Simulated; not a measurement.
input.yaml:

```yaml
crystal:
  lattice:
    - [3.3107591879, 0.0, 0.0]
    - [0.0, 3.3107591879, 0.0]
    - [0.0, 0.0, 3.3107591879]
  atoms:
    - { symbol: Hf, position: [0.0, 0.0, 0.0] }
    - { symbol: Pt, position: [0.5, 0.5, 0.5] }
basis:
  ecutwfc: 420
  ecutrho_ratio: 4
kpoints:
  mp_grid: { grid: [10, 10, 10] }
hamiltonian:
  xc: pbe
scf:
  occupations: { method: gaussian, width: 0.05 }
output:
  forces: true
  stress: true
  eigenvalues: true
```

Launched as:
```sh
dft run input.yaml --threads 2 --pin off --max-ram 2662MiB --backend cpu --events-out ev --progress --plain --runs-dir out
```

The start was a prototype's sites filled with these elements; the Crystallography Open Database holds the compound in this structure.

**Question.** Predict the main results.

**Answer.** Pressure 3.9 GPa, gap on the mesh zero (metallic) (PBE, scalar-relativistic).

What the program printed, in part:

```
Pseudopotentials: kind: paw
Pseudopotential: Hf, paw, valence charge 26, recommended cutoff 420 eV (normal), Hf.paw
Pseudopotential: Pt, paw, valence charge 18, recommended cutoff 420 eV (normal), Pt.paw
Crystal: 2 atoms, lattice volume = 36.290 Å³
Basis set: ecut = 420 eV, 739 PW (Γ), exchange–correlation on 48×48×48 points (8 copies of the dense FFT grid, shifted against one another)
Bands: 27, of which v1, the nominal top of the filled ones, is band 22 counted from 1 (21 counted from 0)
Symmetry: 48 space group operations
Space group: Pm-3m (ITA 221), of the structure as read, at distance tolerance 3.3e-5 Å
k-points: 56 of 1000
Initial density: superposition of atomic densities (neutral atoms: chi_scale 0, normalization atom), corrected by the library's trained network
Initial wavefunctions: pseudopotential atomic-orbital guess
Functional: x = pbe(κ = 0.804, μ = 0.21951), c = pbe(β = 0.06672)
```

SCF trace (energy estimate counted from the last row):
```tsv
iteration	ΔE (eV)	density residual (eV)
1	6.3e-04	2.05e-3
2	-8.3e-05	7.06e-4
3	-2.8e-05	9.20e-5
4	0.000	1.16e-5
5	1.0e-06	1.25e-6
6	0.000	1.64e-7
7	0.000	1.18e-8
```

```
SCF 1 converged in 7 iterations: F = -28246.271645 eV  dr2 = 1.18e-8
SCF converged after 7 iterations
Free energy (F): -28246.271645 eV
E sigma→0 (E₀):  -28246.270721 eV
Entropy (-TS):   -0.001847 eV (-0.924 meV/atom)
Fermi energy:    22.564231 eV
--- Forces (eV/Å), atoms counted from 1 ---
  atom   1  Hf     0.00000000     0.00000000     0.00000000
  atom   2  Pt     0.00000000     0.00000000     0.00000000
--- Stress (GPa, compression-positive) ---
        3.883870       0.000000       0.000000
        0.000000       3.883870       0.000000
        0.000000       0.000000       3.883870
  P = ⅓ Tr σ = 3.8839 GPa (38.839 kbar)
--- Band table (eV; the first three rows and the last of 56) ---
  k-point 0: bands = ["-76.3560", "-40.0773", "-30.5647", "-30.5647", "-30.5647", "-8.6064", "-8.6064", "-8.6064", "9.9834", "9.9834", "9.9834", "9.9893", "9.9893", "9.9893", "10.0045", "13.3044", "16.7304", "16.7304", "19.2099", "19.2099", "19.2099", "23.6013", "23.6013", "27.1441", "27.1441", "27.1441", "29.3242"]
  k-point 1: bands = ["-76.3559", "-40.0763", "-30.5674", "-30.5644", "-30.5644", "-8.6364", "-8.6050", "-8.6050", "9.9816", "9.9842", "9.9842", "9.9860", "9.9900", "9.9900", "10.0031", "13.5093", "16.8137", "16.8608", "19.1846", "19.1846", "19.2535", "23.4080", "23.6475", "26.3122", "26.3122", "27.0325", "28.5217"]
  k-point 2: bands = ["-76.3557", "-40.0738", "-30.5746", "-30.5636", "-30.5636", "-8.7142", "-8.6012", "-8.6012", "9.9767", "9.9776", "9.9843", "9.9843", "9.9936", "9.9936", "9.9996", "14.1011", "17.0512", "17.2014", "19.1233", "19.1233", "19.3721", "22.8950", "23.5862", "25.1219", "25.1219", "26.7411", "27.2459"]
  k-point 55: bands = ["-76.3539", "-40.0436", "-30.5906", "-30.5906", "-30.5906", "-8.8432", "-8.8432", "-8.8432", "9.9764", "9.9764", "9.9764", "9.9783", "10.0046", "10.0046", "10.0046", "18.0136", "18.0136", "18.0136", "20.0523", "20.0523", "20.0523", "20.6579", "20.6579", "24.7325", "27.8647", "27.8647", "30.0801"]
```

Cost: 1.2 s on 2 threads of Arm Neoverse V2 (shared host), peak memory 0.35 GiB.

Absolute energies hang on the potentials; compare differences alone.

Scalar-relativistic only: spin–orbit splittings of the heavy atoms' levels are missing.
